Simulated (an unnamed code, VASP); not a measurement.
**One calculation of SnS2, two programs**

```
Sn S
1.0
     1.85143    1.06892    7.03170
    -1.85143    1.06892    7.03170
     0.00000   -2.13785    7.03170
Sn S
1 2
Direct
  0.00000 0.00000 0.00000
  0.26329 0.26329 0.26329
  0.73671 0.73671 0.73671
```

The cell was built by a generator and needn't be a form met in nature.

Alike in both runs: task relaxation of cell and atoms; functional PBE; k mesh 8 × 8 × 8; occupations fermi-dirac, width 0.05 eV; no spin polarisation.

|  | VASP | unnamed code |
| --- | --- | --- |
| version | VASP 6.6.1 | unnamed code |
| potentials or method | VASP PAW PBE potentials, release 64 (Sn_d, S) | unnamed-code PAW |
| plane-wave cutoff (eV) | 600 | 420 |
| valence electrons in the cell | 26 | 26 |

```tsv
	VASP	unnamed code	unnamed code less VASP
gap on the k mesh at the Fermi level, each at its own relaxed structure (eV)	1.47	1.47	0.000
relaxed volume (Å³/atom)	27.81	27.83	+0.026
relaxed cell length with the largest relative difference (Å)	7.348	7.349	+0.0012
```

Caveats: spin-orbit coupling is left out, which moves the levels of the heavy elements; the plane-wave basis is chosen anew once the cell has moved, so the energies of steps on either side of that aren't comparable (unnamed code). A k mesh can miss the band edges.

How long it took:

- unnamed code: 5.6 s of wall time on 2 threads of an Arm Neoverse V2, started by `dft run input.yaml --threads 2 --pin off --max-ram 5632MiB --backend cpu --events-out ev --progress --plain --runs-dir out`.

Each run was timed once on a shared host, so it is rough. The unnamed code's time covers its whole relaxation, of 2 steps. The unnamed code was a development build.
